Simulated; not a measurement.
**Ge2Pt: Ge-73 nuclear quadrupole resonance**

Cell: a COD entry, ions relaxed with PBE at fixed cell.

Space group Pnnm (No. 58); a = 5.7790, b = 6.1970, c = 2.9140 Å.

```
site  Wyckoff  site symmetry       x       y       z
  Ge       4g            ..m  0.1657  0.6281  0.0000
  Pt       2a          ..2/m  0.0000  0.0000  0.0000
```

One atom of each set is listed.

Method: Kohn–Sham DFT, PBE, plane waves and PAW, with spin–orbit coupling, 420 eV cutoff, Γ-centred 8×8×16 k-points, Fermi–Dirac smearing 0.05 eV.

Ge-73: I = 9/2, Q = -196.0 mb (year-2017 value). Static lattice, zero field.

Task: The simulated lines lie at 3.64, 4.80, 5.26, 7.34 MHz. What are |C_Q|, η and |V_zz| at Ge?

Result: For I = 9/2 and η = 0 the lines are |C_Q|/24 times 1, 2, 3 and 4; η shifts the lowest up most. Here |C_Q| = 45.4 MHz, η = 0.60 and |V_zz| = 9.58 × 10²¹ V/m². The calculation gives V_zz positive; the lines don't show the sign. The site has 3 Ge at 2.49–2.91 Å, 3 Pt at 2.50–2.55 Å.

At this cell the PBE pressure is 6 GPa, so with PBE the cell would grow if it were relaxed. The run finds no gap above 0.1 eV (a metal, or nearly one), so the gradients can move by 10 % or more with the k-mesh.

The run took 3.5 min of wall time (3.3 min of CPU time) and 2.7 GiB at its peak, on 1 thread of AMD EPYC 9R45 (Zen 5) (x86_64; 16 cores open to the job, memory cap 3.0 GiB, no GPU), a shared host with a load of 0.4 a core.
